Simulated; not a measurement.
Input

```yaml
crystal:
  lattice:
    - [3.1955766747, 0.0, 0.0]
    - [0.0, 3.1955766747, 0.0]
    - [0.0, 0.0, 3.1955766747]
  atoms:
    - { symbol: Bi, position: [0.0, 0.0, 0.0] }
hamiltonian:
  xc: lda
  pseudopotentials:
    kind: paw
    paw:
      Bi: "pseudopotentials/Bi.paw"
basis:
  ecutwfc: 420
  fft_grid_basis: typed
kpoints:
  mp_grid: { grid: [11, 11, 11], shift: [0, 0, 0] }
magnetization:
  spin_polarized: false
scf:
  occupations: { method: fermi_dirac, width: 0.1 }
  lower_state_search: "off"
output:
  stress: true
```

and its output:

```
Warning: the record states the generating functional pbe (its physics header spells it `PBE`), which answers neither for hamiltonian.xc's functional nor for the lda family's — results may be inconsistent (PPs are generated against a specific XC)
Engine: dft, aarch64-unknown-linux-gnu
Pseudopotentials: kind: paw
Pseudopotential: Bi, paw, valence charge 15, recommended cutoff 420 eV (normal) 
Functional definition: SPW92
  exchange = slater_x
  correlation = pw_c
Crystal: 1 atoms, lattice volume = 32.632 Å³
Basis set: ecut = 420 eV, 619 PW (Γ)
Bands: 12, of which v1, the nominal top of the filled ones, is band 8 counted from 1 (7 counted from 0)
Symmetry: 48 space group operations
Space group: Pm-3m (ITA 221), of the structure as read, at distance tolerance 3.2e-5 Å
k-points: 56 of 1331
Non-local potential: Bi, projectors of the file, l = 0: 2, l = 1: 2, l = 2: 2, l = 3: 2
PAW form: soft (Blöchl's): semilocal exchange-correlation on the pseudo side does not see the compensation charge
PAW frozen core: Bi, regenerated for the run's functional, and the local potential with it (the file was generated under x = pbe(κ = 0.804, μ = 0.2195149727645171), c = pbe(β = 0.06672455060314922))
PAW one-centre angular grid: Bi, 590 points (default); XC on 64 Gauss nodes
Initial density: superposition of atomic densities (neutral atoms: chi_scale 0, normalization atom), corrected by the library's trained network
Initial wavefunctions: pseudopotential atomic-orbital guess
Functional: x = slater, c = lda
SCF iter   1: F=—  HF=-12085.838170 eV  |F-HF|=—  |Δ(HF+E_count)|=         —  Δρ=3.46e-3  dr2=1.75e-3  ethr=1.77e-3  ⟨swp⟩=5.3  Hψ=3863  notcnv=0
SCF iter   2: F=—  HF=-12085.837120 eV  |F-HF|=—  |Δ(HF+E_count)|=   1.05e-3  Δρ=2.05e-3  dr2=6.19e-4  ethr=1.17e-5  ⟨swp⟩=2.2  Hψ=1315  notcnv=0
SCF iter   3: F=—  HF=-12085.836969 eV  |F-HF|=—  |Δ(HF+E_count)|=   1.51e-4  Δρ=3.91e-4  dr2=3.07e-5  ethr=4.13e-6  ⟨swp⟩=2.0  Hψ=995  notcnv=0
SCF iter   4: F=—  HF=-12085.836945 eV  |F-HF|=—  |Δ(HF+E_count)|=   2.40e-5  Δρ=3.09e-4  dr2=2.38e-5  ethr=2.05e-7  ⟨swp⟩=2.0  Hψ=1079  notcnv=0
SCF iter   5: F=—  HF=-12085.836935 eV  |F-HF|=—  |Δ(HF+E_count)|=   1.02e-5  Δρ=1.63e-4  dr2=6.18e-6  ethr=1.59e-7  ⟨swp⟩=2.0  Hψ=1044  notcnv=0
SCF iter   6: F=—  HF=-12085.836932 eV  |F-HF|=—  |Δ(HF+E_count)|=   3.28e-6  Δρ=5.07e-5  dr2=5.73e-7  ethr=4.12e-8  ⟨swp⟩=2.2  Hψ=1008  notcnv=0
SCF iter   7: F=-12085.836931 eV  HF=-12085.836931 eV  |F-HF|=1.13e-8  |Δ(HF+E_count)|=   3.16e-7  Δρ=7.50e-6  dr2=1.08e-8  ethr=6.67e-10  ⟨swp⟩=3.9  Hψ=2820  notcnv=0
SCF 1 converged in 7 iterations: F = -12085.836931 eV  dr2 = 1.08e-8
SCF converged after 7 iterations
Free energy (F): -12085.836931 eV
Harris-Foulkes:  -12085.836931 eV  (|F-HF|=1.13e-8)
Internal energy: -12085.816728 eV  (E = F + TS)
E sigma→0 (E₀):  -12085.826829 eV
Entropy (-TS):   -0.020204 eV (-20.204 meV/atom)
Fermi energy:    10.458926 eV
--- Per-component energies (eV) ---
  E_band       = -97.446037
  E_kinetic    = 304.034505
  E_local      = -1491.634872  (includes V_loc(G=0)·N_el)
  E_nonlocal   = 563.373665
  E_hartree    = 480.475867
  E_xc         = -150.866456
  E_vxc        = -145.130829  (∫ρ·V_xc dr)
  E_paw        = -10352.859348  (= ΣΔE_a)
  E_vpaw       = -289.043429  (= ΣTr[D̂ρ^β])
  E_aug_tail   = -0.000523  (compensation charges beyond the density's cutoff)
  E_ewald      = -1438.334680
  E_core_change = -0.004885  (= ΣΔE_core)
  E_smearing   = -0.020204  (= −TS)
  E_closure    = -0.000000  (closes the sum)
  Σ components = -12085.836931   (vs F -12085.836931, Δ=0.00e0)
--- Stress (GPa, compression-positive) ---
        0.174573      -0.000000       0.000000
       -0.000000       0.174573       0.000000
        0.000000       0.000000       0.174573
  P = ⅓ Tr σ = 0.1746 GPa (1.746 kbar)
```

Timing: the run behind this took 0.64 s (wall time) on 2 threads (processor not recorded). The program was a development build.
